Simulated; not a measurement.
**InP: the band gap up the ladder of functionals**

The task here is to estimate one member of a computed series from the others.

Code: an electronic-structure code. PAW datasets, plane waves. No spin polarisation and no zero-point or thermal motion; the cell was built from a prototype and may be hypothetical.

### The structure to begin with

The cell was relaxed beforehand with r2SCAN.

In-plane lattice: a = 4.196 Å, b = 4.196 Å, γ = 120.0°; thickness between the outer nuclei 0.41 Å. Near In stand 3 P at 2.46 Å; near P stand 3 In at 2.46 Å.

Coordinates:

```xyz
2
Lattice="4.1955 0.0000 0.0000 -2.0978 3.6334 0.0000 0.0000 0.0000 24.6000" Properties=species:S:1:pos:R:3 pbc="T T F"
In    0.0000    2.4223    7.9930
P     2.0978    1.2111    8.4070
```
Two periodic directions, a and b.

The first run:

Input file input.yaml:

```yaml
crystal:
  lattice:
    - [4.1955155231, 0.0, 0.0]
    - [-2.0977577616, 3.6334230249, 0.0]
    - [0.0, 0.0, 24.6]
  atoms:
    - { symbol: In, position: [0.3333333333, 0.6666666667, 0.324920351] }
    - { symbol: P, position: [0.6666666667, 0.3333333333, 0.3417463156] }
  periodic: [true, true, false]
kpoints:
  mp_grid: { grid: [12, 12, 1] }
  band_path:
    path:
      - [0, 0, 0]
      - [0.5, 0, 0]
      - [0.3333333333333, 0.3333333333333, 0]
      - [0, 0, 0]
    npoints: 10
hamiltonian:
  xc: pbe
scf:
  occupations: { method: fermi_dirac, width: 0.02 }
  n_extra_bands: 4
output:
  forces: true
  stress: true
  eigenvalues: true
```

On the command line:

```bash
dft run input.yaml --threads 2 --pin off --max-ram 20275MiB --backend cpu --events-out ev --progress --plain --runs-dir out
```

Steps of the session up to this table: PBE bands along the symmetry lines; r2SCAN; HSE06 at the same geometry; PBE+SOC at the same geometry; PBE0 at the same geometry; LDA; HSE06+SOC; Hartree-Fock at the same geometry; Single point with r2SCAN0.

One of the session's tables, all rows but one given; the rest of the session is left out.

```
       level  gap (eV)
         PBE      1.02
      r2SCAN      1.46
       HSE06      1.86
     PBE+SOC      1.02
        PBE0      2.52
         LDA      0.81
   HSE06+SOC      1.85
Hartree-Fock      7.02
     r2SCAN0         ?
```

Estimate the missing values for r2SCAN0.

As computed: gap (eV): 2.77. In the column «gap (eV)» it lies between PBE0 (2.52) and Hartree-Fock (7.02).

Meshes: PBE 12×12×1, r2SCAN 12×12×1, HSE06 6×6×1, PBE+SOC 12×12×1, PBE0 6×6×1, LDA 12×12×1, HSE06+SOC 6×6×1, Hartree-Fock 6×6×1, r2SCAN0 6×6×1

What this shows: LDA gives the least gap, 0.81 eV, and Hartree-Fock the largest, 7.02 eV. PBE reaches 55 % of the HSE06 value, and r2SCAN 78 %. PBE0 lies 0.66 eV above HSE06, which differs from it by screening the long-range exchange.

Limits of these values: Warnings in the runs' records: stress exchange threshold loose, stress scf threshold loose, xc potential rough in thin density.

Cost: 9 timed runs behind this (inputs of 2 atoms) needed 6 to 47 s of wall time each (median 26 s), on 2 threads of AMD EPYC 7R13 (Zen 3), plus one NVIDIA H100 GPU for 6 of the runs. Of these: LDA single point, 6 s on 2 threads; PBE band structure, 8.9 s on 2 threads; r2SCAN single point, 16 s on 2 threads; PBE0 single point, 26 s on one NVIDIA H100 GPU, with 2 threads; HSE06 single point, 34 s on one NVIDIA H100 GPU, with 2 threads; r2SCAN0 single point, 47 s on one NVIDIA H100 GPU, with 2 threads. The times give a sense of scale, and aren't a controlled comparison. The hosts were shared with other jobs. The program was a development build.
